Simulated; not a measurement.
Ni₃Pt: stable or not

The structure comes from a generated guess, relaxed at this level; another structure or a mixture of phases may lie lower.

Method: DFT PBE, scalar-relativistic, plane waves, PAW. Plane waves to 420 eV, an 18×14×10 mesh through Γ for the 4-atom cell and 0.10 eV Gaussian smearing; collinear spin.

```
Ni Pt
1.0
     2.64057    0.00000    0.00000
     0.00000    3.57385    0.00000
     0.00000    0.00000    5.19123
Ni Pt
3 1
Direct
  0.00000 0.00000 0.23623
  0.00000 0.00000 0.76377
  0.50000 0.50000 0.00000
  0.50000 0.50000 0.50000
```

The zero of energy is the elements' standard structures at the same level; no fitted shifts are applied.

Question: These tests were run: energy against the elements; random kick, then relaxation without symmetry; phonons at Γ. What do they show?

Answer:

| test | result |
| --- | --- |
| energy against the elements | −0.04 eV/atom |
| random kick, then relaxation without symmetry | returns |
| phonons at Γ | lowest optical mode 110 cm⁻¹ |

It fails none of these tests. Whether a mixture of other phases lies lower isn't tested here. Phonons away from Γ weren't computed.

These runs have no spin–orbit coupling, which can matter for Pt. The magnetic state reached may not be the lowest. The kick test ran on a coarse mesh. The run for the phonons used a 20×14×10 k mesh and Gaussian smearing of 0.20 eV. The cell carries site moments Ni 0.7 (×3); Pt 0.3 μB.

Wall time of the runs, where recorded: PBE single point (4 atoms), 13 s; PBE cell relaxation (2 runs, 4 atoms), 38 s to 2.9 min each; PBE phonon run, 12 min. They ran on 4 threads of Arm Neoverse V2. The times give a sense of scale, and aren't a controlled comparison. The hosts were shared with other jobs. The program was a development build.
